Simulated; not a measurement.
All numbers below come from DFT PBE, scalar-relativistic, plane waves, PAW. Settings: cutoff 420 eV, Γ-centred meshes spaced at most about 0.3 Å⁻¹, and about 0.25 Å⁻¹ or finer for metals (2π included), Gaussian smearing. No spin polarisation.

Temperature and zero-point effects are left out.

Two relaxed structures of Ti2Ge5Ru:

A.

```
CELL_PARAMETERS angstrom
4.78396 0.00000 0.00000
0.00000 1.45523 9.48945
0.00000 -1.45523 9.48945
ATOMIC_POSITIONS crystal
Ti 0.00000 0.91428 0.91428
Ti 0.50000 0.08616 0.08616
Ge 0.50000 0.70420 0.70420
Ge 0.50000 0.33939 0.33939
Ge 0.00000 0.27743 0.27743
Ge 0.00000 0.53987 0.53987
Ge 0.50000 0.46975 0.46975
Ru 0.00000 0.66892 0.66892
```

B.

```
CELL_PARAMETERS angstrom
4.09780 0.00000 0.00000
0.00000 4.09780 0.00000
0.00000 0.00000 7.95985
ATOMIC_POSITIONS crystal
Ti 0.00000 0.00000 0.10348
Ti 0.50000 0.50000 0.62323
Ge 0.50000 0.00000 0.32731
Ge 0.00000 0.50000 0.32731
Ge 0.50000 0.00000 0.85801
Ge 0.00000 0.50000 0.85801
Ge 0.00000 0.00000 0.60437
Ru 0.50000 0.50000 0.01980
```

Question: Which form is favoured at zero pressure, and by what margin per atom?

Answer: A is lower, by 9 meV/atom. A has space group Amm2 (No. 38), 16.5 Å³/atom and no gap on its mesh; B has space group P4mm (No. 99), 16.7 Å³/atom and no gap. Counting Ge atoms around Ru and Ti (those within 1.25 times the shortest such distance or 1.15 times the sum of covalent radii, 1.27 where that leaves under three; a plus sign parts nearer from farther groups; a slash parts the counts of unlike sites), A has Ti 4+4/12, Ru 5 and B has Ti 8/12, Ru 4. A holds Ge–Ge pairs (shortest 2.47 Å); in B the shortest Ge–Ge distance is 2.88 Å, near bonding range too. In A, Ti on its first site is surrounded by 2 Ge at 2.79 Å, 2 Ti at 2.91 Å and 10 Ge at 2.98–3.14 Å; Ge on its first site is surrounded by 2 Ru at 2.48 Å, 2 Ti at 2.67 Å, 4 Ge at 2.91–2.95 Å and 4 Ge at 3.13 Å; around Ru lie 5 Ge at 2.45–2.52 Å, 2 Ru at 2.91 Å and 4 Ti at 3.21 Å; 5 more sites not described. In B, Ti on its first site has 8 Ge at 2.72–2.83 Å and 4 Ru at 2.97 Å; Ge on a site of symmetry 2mm has 2 Ti at 2.72 Å, 6 Ge at 2.90–3.01 Å, 2 Ti at 3.12 Å and 2 Ru at 3.19 Å; Ru has 4 Ge at 2.42 Å, 4 Ti at 2.97 Å, 1 Ti at 3.16 Å and 4 Ge at 3.19 Å; 3 more sites not described. Both come from invented guesses. The lowest form computed isn't among them: it has space group P4/mbm (No. 127), 16.3 Å³/atom and lies 85 meV/atom below the best shown.

The k mesh leaves some 4 meV/atom of noise in the energy of each metallic cell. Cells relaxed within their symmetry can be saddle points. Some candidate types were left out of the draw beforehand, so a known form may be missing.
